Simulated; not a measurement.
All numbers below come from an electronic-structure code, DFT PBE, scalar-relativistic, plane waves, PAW. All cells share a 420 eV cutoff and Γ-centred k meshes spaced at most about 0.3 Å⁻¹ (about 0.25 or finer for metals, 2π included). No spin polarisation.

Formation energies are uncorrected and refer to the elements' standard structures at the same level.

These are static total energies at zero pressure. Only the structures computed here compete, so a lower one can exist. Spin–orbit coupling, which can matter for Sb, is left out. An odd number of electrons in the primitive cell allows no gap without spin; a larger cell or a magnetic state could open one. The cell is a metal run without spin; a magnetic state may lie lower. The reference form of S is held partly by dispersion forces, which this level lacks.

A search for Ba3SbS2 gave 4 distinct relaxed structures. Coordination counts S or Sb atoms around Ba (for each partner element, those within 1.25 times its shortest distance or 1.15 times the sum of covalent radii, where it is the nearest in units of that sum or under 1.3; a plus sign parts groups by distance over the sum of covalent radii; a slash parts the counts of unlike sites). Cells relaxed within their symmetry can be saddle points.

Q: Which structure of Ba3SbS2 came out lowest?

A: The one with space group P-3m1 (No. 164), reached from: Li3LaBi2 type (P-3m1). It has a = 4.560 Å, c = 12.180 Å, 36.6 Å³/atom, no gap on the mesh. Ba on a site of symmetry 3m has 3 S at 3.21 Å and 3 Sb at 3.56 Å; around Ba on a site of symmetry -3m lie 6 S at 3.22 Å; Sb is surrounded by 6 Ba at 3.56 Å; around S lie 6 Ba at 3.21–3.22 Å. Its energy over the elements is −1.66 eV/atom. Whether it is stable depends on the other phases of the system, which aren't compared here. An observed structure of this formula, if there is one, may be missing.

```yaml
crystal:
  lattice:
    - [4.55994, 0.00000, 0.00000]
    - [-2.27997, 3.94902, 0.00000]
    - [0.00000, 0.00000, 12.18007]
  atoms:
    - { symbol: Ba, position: [0.33333, 0.66667, 0.80316] }
    - { symbol: Ba, position: [0.66667, 0.33333, 0.19684] }
    - { symbol: Ba, position: [0.00000, 0.00000, 0.50000] }
    - { symbol: Sb, position: [0.00000, 0.00000, 0.00000] }
    - { symbol: S, position: [0.33333, 0.66667, 0.34785] }
    - { symbol: S, position: [0.66667, 0.33333, 0.65215] }
```

Q: How much higher is the P4/mmm structure with 43.6 Å³/atom and coordination Ba 2/5 (reached from: Er2Mg3Ru type (P4/mmm))?

A: 0.47 eV/atom. It has no gap on its mesh.

Q: How much higher is the P6/mmm structure with 38.8 Å³/atom and coordination Ba 4+4 (reached from: EuCu3Pd2 type (P6/mmm))?

A: 275 meV/atom. It has no gap on its mesh.

Some candidate types were left out of the draw beforehand, so a known form may be missing.
